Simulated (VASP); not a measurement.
Runs of VASP 6.6.1 on DyN. It takes space group F-43m (No. 216, cubic). The conventional cell has a = 5.402 Å, b = 5.402 Å, c = 5.402 Å, α = 90.00°, β = 90.00°, γ = 90.00°. Around Dy (site symmetry -43m) lie 4 N at 2.34 Å. N (site symmetry -43m) has 4 Dy at 2.34 Å as nearest neighbours. The cell comes from a database or a generator and needn't be the stable form of this composition.

| level | spin | U | gap on the mesh (eV) | pressure (GPa) | moment (μB) |
| --- | --- | --- | --- | --- | --- |
| LDA+U | collinear, ferromagnetic start | Dy f U = 7 eV | none | -10.8 | 5.00 |
| LDA+U | collinear, random start | Dy f U = 5 eV | none | (a) | 5.00 |
| r2SCAN+U | collinear, random start | Dy f U = 3 eV | none | -9.8 | 5.00 |
| LDA+U | collinear, ferromagnetic start | Dy f U = 5 eV | none | -14.1 | 5.00 |

Alike in all rows: task single point; potentials or basis VASP PAW PBE potentials, release 64 (Dy, N); cell as given; k mesh 6 × 6 × 6; cutoff (eV) 520; smearing gaussian 0.05 eV.

Q: Fill in the values left out.

A: (a) -11.4.

Caveats: the magnetic or orbital state may not be the lowest; the PAW data sets were made with another functional, which shifts forces and pressure a little; spin-orbit coupling is left out, which moves the levels of the heavy elements.

A k mesh can miss the band edges, and the runs leave out spin-orbit coupling on Dy.

A gap of «none» marks a metal or a gap under the smearing width.

Not every run made on this cell is shown here.

Wall-clock times with 2 atoms in the input: LDA+U single point (3 runs), 98 s to 2.8 min each on one MPI rank of AMD EPYC 7R43 (Zen 3); r2SCAN+U single point, 5.4 min on one MPI rank of Intel Xeon Platinum 8375C (Ice Lake). Launch command: `mpirun -np 1 vasp_std > vasp.out`. This isn't a like-for-like benchmark. The hosts were shared, so the times are rough.
